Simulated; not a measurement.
# fluorite-structured EuCl2

Computed with an electronic-structure code (plane waves, PAW, 420 eV cutoff): PBE+U (U_eff = 6 eV on Eu 4f), scalar-relativistic, collinear spin, 6×6×6 k-mesh, Gaussian smearing of 0.05 eV; PAW files: the program's generated set soft_2.

```
CELL_PARAMETERS angstrom
0.00000 3.51061 3.51061
3.51061 0.00000 3.51061
3.51061 3.51061 0.00000
ATOMIC_POSITIONS crystal
Eu 0.00000 0.00000 0.00000
Cl 0.25000 0.25000 0.25000
Cl 0.75000 0.75000 0.75000
```

This is a trial structure made by placing the elements on a prototype's sites, so it needn't be the stable form.

Magnetic state: ferromagnetic, site spin moments Eu 6.90 μB.

Which orbitals make up the states within about 0.6 eV of each band edge?

Valence edge: Eu 4f 96 %. Conduction edge: Eu 5d 76 %, Eu 6s 16 %. Shares are among the projected shells; the gap is 3.84 eV.

Density of states (tetrahedra, averaged over 0.5 eV; states/eV per cell of 3 atoms; energy in eV from the Fermi level):

```tsv
E (eV)	DOS
-5.60	1.5
-5.10	6.8
-4.60	4.2
-4.10	4.7
-3.60	6.5
-3.10	0.3
-2.60	1.5
-2.10	12.5
-1.60	0.0
-1.10	0.0
-0.60	0.0
-0.10	0.0
0.40	0.0
0.90	0.0
1.40	0.0
1.90	0.1
2.40	1.4
2.90	2.9
3.40	4.1
3.90	3.2
4.40	4.3
4.90	3.0
5.40	3.3
5.90	2.7
```

Formal charges Eu²⁺, Cl⁻ leave Eu²⁺ with an open 4f⁷ shell. A part-filled shell gives a gap only if something splits it: here on each such atom exchange fills one spin channel and leaves the other empty, so the half-filled shell acts almost as a closed one, and the gap is 3.84 eV.

The gap runs from the occupied 4f levels to the empty 5d band of the same element, so it moves with the U that sets the depth of the f levels.

Hund's first rule gives Eu²⁺ with 7 f electrons 7 unpaired spins, a spin moment of 7 μB; the run has 6.90 μB on Eu (atomic spheres) and 7.01 f electrons on orthogonalised orbitals. The moment is close to the ion's, so in this run the shell is localised and nearly fully polarised.

Scalar-relativistic only: spin–orbit splittings of the heavy atoms' levels are missing. The run wasn't fully tested for a lower electronic state. Site moments are of spin, integrated over atomic spheres.

Time and hardware: the run behind this (3 atoms in its input, 2 SCF iterations) took 19 s on 2 threads of Intel Xeon Platinum 8259CL (Skylake/Cascade Lake), with a peak memory of 0.62 GiB. Command: `dft run input.yaml --threads 2 --pin off --max-ram 2662MiB --backend cpu --events-out ev --progress --plain --runs-dir out`. The host was shared, and the program was a development build.
